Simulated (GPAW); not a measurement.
Here is a GPAW 26.7.0 calculation.

Contents of run.py:

```python
from ase.filters import FrechetCellFilter
from ase.io import read, write
from ase.optimize import LBFGS
from gpaw import GPAW, PW, setup_paths

setup_paths.insert(0, '.')

atoms = read('Si.xyz')

calc = GPAW(mode=PW(600),
            xc='BLYP',
            kpts={'size': (8, 8, 10), 'gamma': True},
            occupations={'name': 'fermi-dirac', 'width': 0.05},
            nbands=11,
            convergence={'density': 1e-05, 'forces': 0.0001},
            eigensolver='davidson',
            maxiter=150,
            txt='gpaw.txt')
atoms.calc = calc
opt = LBFGS(FrechetCellFilter(atoms), trajectory='relax.traj', logfile='-')
done = opt.run(fmax=0.02, steps=40)
calc.write('gs.gpw')
write('result.traj', atoms)
print('Converged:', done)
print('Cell:', atoms.cell.cellpar().round(4))
print('Volume:', round(atoms.get_volume(), 4))
print(atoms.get_scaled_positions().round(5))
```

File Si.xyz:

```xyz
2
Lattice="4.1209498811 0.0000000000 0.0000000000 -2.0604749406 3.5688472848 0.0000000000 0.0000000000 0.0000000000 2.6547900000" Properties=species:S:1:pos:R:3 pbc="T T T"
Si    -0.0000206048      2.3792434194      1.3273950000
Si     2.0604543356      1.1896276579      1.3273950000
```

Potentials or basis: PAW data sets generated in the run's folder for this functional, pw.

Launch:

```sh
$ gpaw-setup -f BLYP Si
$ OMP_NUM_THREADS=1 python run.py
```

Estimate the space group after relaxing (to 0.05 Å).

P6/mmm (No. 191).

What does it give for the relaxed volume?

20.68 Å³/atom.

Estimate the relaxed cell.

a = 4.194 Å, b = 4.194 Å, c = 2.715 Å, α = 90.00°, β = 90.00°, γ = 120.00°.

Stress tensor (GPa, compression positive):
```
-0.08  0.00  0.00
 0.00 -0.08  0.00
 0.00  0.00  0.10
```

Caveat: the real-space grid changes only in steps as the cell moves.

Time and hardware: the BLYP cell relaxation behind this (2 atoms in its input) took 1.9 min (wall time) on one thread of Arm Neoverse V1. The host was shared with other jobs.
